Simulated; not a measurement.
WSeTe as a Janus 2H monolayer, relaxed with r2SCAN. The sheet's in-plane cell has a = 3.434 Å, b = 3.434 Å (γ = 120.0°), and its outermost atoms lie 3.46 Å apart along the normal. W has 3 Se at 2.55 Å and 3 Te at 2.71 Å; Se has 3 W at 2.55 Å; Te has 3 W at 2.71 Å.

4 runs of the program on this cell differ in the functional (and in the settings that go with it). Levels are in eV from each run's valence top; v1 is the last filled band, c1 the first empty one.

Run A, mean stress -1.7 N/m (compression positive):
```tsv
point	v4	v3	v2	v1	c1	c2
Γ	-2.55	-1.09	-1.09	-0.22	4.15	4.15
M	-3.24	-2.27	-1.11	-0.85	3.31	3.60
K	-3.99	-3.72	-2.39	0.00	2.40	3.74
```

Run B, mean stress -3.6 N/m (compression positive):
```tsv
point	v4	v3	v2	v1	c1	c2
Γ	-2.12	-0.89	-0.89	-0.13	2.87	2.87
M	-2.74	-1.85	-0.83	-0.61	2.05	2.30
K	-3.37	-3.15	-1.95	0.00	1.31	2.48
```

Run C, mean stress -0.9 N/m (compression positive):
```tsv
point	v4	v3	v2	v1	c1	c2
Γ	-2.43	-1.05	-1.05	-0.18	3.48	3.48
M	-3.11	-2.18	-1.02	-0.83	2.67	2.94
K	-3.83	-3.57	-2.29	0.00	1.83	3.12
```

Run D, mean stress 0.0 N/m (compression positive):
```tsv
point	v4	v3	v2	v1	c1	c2
Γ	-2.30	-0.99	-0.99	-0.14	2.98	2.98
M	-2.95	-2.05	-0.93	-0.76	2.19	2.45
K	-3.63	-3.38	-2.15	0.00	1.42	2.65
```

Q: Match the runs to LDA, r2SCAN, r2SCANh, PBE0.

A: A is PBE0, B is LDA, C is r2SCANh, D is r2SCAN. In order of the gap: LDA 1.31, r2SCAN 1.42, r2SCANh 1.83, PBE0 2.40 eV. The stress vanishes for r2SCAN, which relaxed the cell.

No spin polarisation and no zero-point or thermal motion; the cell was built from a prototype and may be hypothetical.

No spin-orbit coupling is included; it can move band edges with weight on the heavy atoms by tenths of an eV.

The stress of a hybrid is loosely converged in these runs.

The meshes of the hybrids are coarse, so their gaps aren't converged to the digits shown.

Time and hardware: 7 timed runs behind this (inputs of 3 atoms) took 8.2 to 92 s of wall time each (median 20 s), on 2 threads of AMD EPYC 7R13 (Zen 3), plus one NVIDIA H100 GPU for 4 of the runs. For example: LDA single point, 8.2 s on 2 threads; r2SCAN single point, 20 s on 2 threads; PBE relaxation, 24 s on one NVIDIA H100 GPU, with 2 threads; r2SCANh single point, 92 s on one NVIDIA H100 GPU, with 2 threads. Each time covers all that its run computed. The hosts were shared with other jobs. The program was a development build.
